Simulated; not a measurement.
MnGe (rocksalt type), DFT, PBE, all-electron LAPW, scalar-relativistic, on 2 threads of Intel(R) Xeon(R) Platinum 8259CL CPU @ 2.50GHz (Skylake/Cascade Lake) (shared host).

Command: `dft run input.yaml --threads 2 --pin off --max-ram 7168MiB --backend cpu --events-out ev --progress --plain --runs-dir out`

```yaml
crystal:
  lattice:
    - [0.0, 2.0169914961, 2.0169914961]
    - [2.0169914961, 0.0, 2.0169914961]
    - [2.0169914961, 2.0169914961, 0.0]
  atoms:
    - { symbol: Mn, position: [0.0, 0.0, 0.0], spin: 3.0 }
    - { symbol: Ge, position: [0.5, 0.5, 0.5] }
magnetization:
  spin_polarized: true
kpoints:
  mp_grid: { grid: [17, 17, 17] }
scf:
  occupations: { method: fermi_dirac, width: 0.05 }
hamiltonian:
  xc: pbe
  pseudopotentials: { kind: all_electron, lapw: { basis_error: 0.0005 } }
output:
  forces: true
  stress: true
  eigenvalues: true
  populations: true
```

**Question.** How large is the problem that the program sets up?

**Answer.** 165 irreducible k-points, 459 plane waves at Γ, 29 bands.

**Question.** About how long does it take, and how much memory?

**Answer.** 66 s of wall time for 10 SCF iterations, with a peak of 1.2 GiB. Times on shared machines scatter by tens of per cent.
